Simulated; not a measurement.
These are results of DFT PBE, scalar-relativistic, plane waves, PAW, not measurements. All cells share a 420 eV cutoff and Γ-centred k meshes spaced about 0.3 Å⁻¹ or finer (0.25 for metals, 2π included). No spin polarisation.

Temperature and zero-point effects are left out.

Two forms of Sn3P2 were relaxed alike.

A.

Space group R-3m:H (No. 166). a = 4.035 Å, b = 4.035 Å, c = 26.047 Å, α = 90.00°, β = 90.00°, γ = 120.00°
```tsv
atom	site	symmetry	x	y	z
Sn	6c	3m	0.3333	0.6667	0.8794
Sn	3a	-3m	0.0000	0.0000	0.0000
P	6c	3m	0.6667	0.3333	0.9337
```

B.

Space group P6_3/mmc (No. 194). a = 3.888 Å, b = 3.888 Å, c = 18.833 Å, α = 90.00°, β = 90.00°, γ = 120.00°
| atom | site | symmetry | x | y | z |
| --- | --- | --- | --- | --- | --- |
| Sn | 2b | -6m2 | 0.0000 | 0.0000 | 0.2500 |
| Sn | 4f | 3m. | 0.3333 | 0.6667 | 0.9293 |
| P | 4f | 3m. | 0.3333 | 0.6667 | 0.1502 |

Task: Which form is favoured at zero pressure, and by what margin per atom?

Result: A is lower, by 55 meV/atom. A has the anti-tetradymite type, space group R-3m (No. 166), 24.5 Å³/atom and no gap on its mesh; B has space group P6_3/mmc (No. 194), 24.7 Å³/atom and no gap. Counting P atoms around Sn (those within 1.25 times the shortest such distance or 1.15 times the sum of covalent radii; the shortest distance is added where it is long for a bond; a slash parts the counts of unlike sites), A has Sn 3/6 and B has Sn 3/6 from 2.9 Å. Both come from trial cells of a structure search.

With atoms moved at random, A came back. B had no clear such test and can be a saddle point.

Wall-clock times, where recorded: PBE cell relaxation (2 runs, 5 to 10 atoms), 5 min each on one thread; PBE phonon run, 12 min on 3 threads. They ran on Intel Xeon at 2.7 GHz. Launch command of the longest: `dft run input.yaml --threads 3 --pin off --max-ram 7680MiB --backend cpu --events-out ev --progress --plain --runs-dir out`. Each time covers all that its run computed. The hosts were shared, so the times are rough. The program was a development build.
